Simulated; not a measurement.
Level of theory: DFT PBE, scalar-relativistic, plane waves, PAW. All cells share a 420 eV cutoff and Γ-centred k meshes spaced at most about 0.3 Å⁻¹ (about 0.25 or finer for metals, 2π included). No spin polarisation.

All energies are static (0 K, no zero-point motion).

Two forms of YTl4P were relaxed alike.

A.

```
CELL_PARAMETERS angstrom
5.78344 0.00000 0.00000
-2.89172 5.00860 0.00000
0.00000 0.00000 5.95482
ATOMIC_POSITIONS crystal
Y 0.00000 0.00000 0.50000
Tl 0.33333 0.66667 0.50000
Tl 0.66667 0.33333 0.50000
Tl 0.33333 0.66667 0.00000
Tl 0.66667 0.33333 0.00000
P 0.00000 0.00000 0.00000
```

B.

```
CELL_PARAMETERS angstrom
5.46934 0.00000 0.00000
2.61798 5.63519 0.00000
2.63531 0.97076 5.56367
ATOMIC_POSITIONS crystal
Y 0.46793 0.99074 0.00679
Tl 0.61933 0.49512 0.80142
Tl 0.43407 0.20175 0.46128
Tl 0.07842 0.81291 0.54497
Tl 0.93778 0.49614 0.18273
P 0.96247 0.00335 0.00281
```

Task: Which would you expect to be lower, and how large is the difference?

Result: B is lower, by 180 meV/atom. A has space group P6/mmm (No. 191), 28.7 Å³/atom and no gap on its mesh; B has space group P1 (No. 1), 28.6 Å³/atom and no gap. Counting Tl or Y atoms around P (for each partner element, those within 1.25 times its shortest distance or 1.15 times the sum of covalent radii, where it is the nearest in units of that sum or under 1.3; a plus sign parts groups by distance over the sum of covalent radii), A has P 2 and B has P 2+8. In A, Y is surrounded by 2 P at 2.98 Å and 6 Tl at 3.34 Å; around Tl on its first site lie 2 Tl at 2.98 Å, 3 Y at 3.34 Å and 3 Tl at 3.34 Å; P has 2 Y at 2.98 Å and 6 Tl at 3.34 Å; 1 more site not described. In B, Y is surrounded by 2 P at 2.73–2.74 Å and 8 Tl at 3.25–3.39 Å; Tl on its first site is surrounded by 1 P at 3.02 Å, 2 Y at 3.30–3.36 Å, 5 Tl at 3.40–3.50 Å, 1 P at 3.69 Å, 4 Tl at 3.81–4.11 Å and 1 Tl at 4.34 Å; P has 2 Y at 2.73–2.74 Å, 4 Tl at 3.02–3.21 Å and 4 Tl at 3.44–3.69 Å; 3 more sites not described. Origin: A, invented; B, invented, then shaken at random and relaxed again.

Spin–orbit coupling, which can matter for Tl, is left out. Cells relaxed within their symmetry can be saddle points.
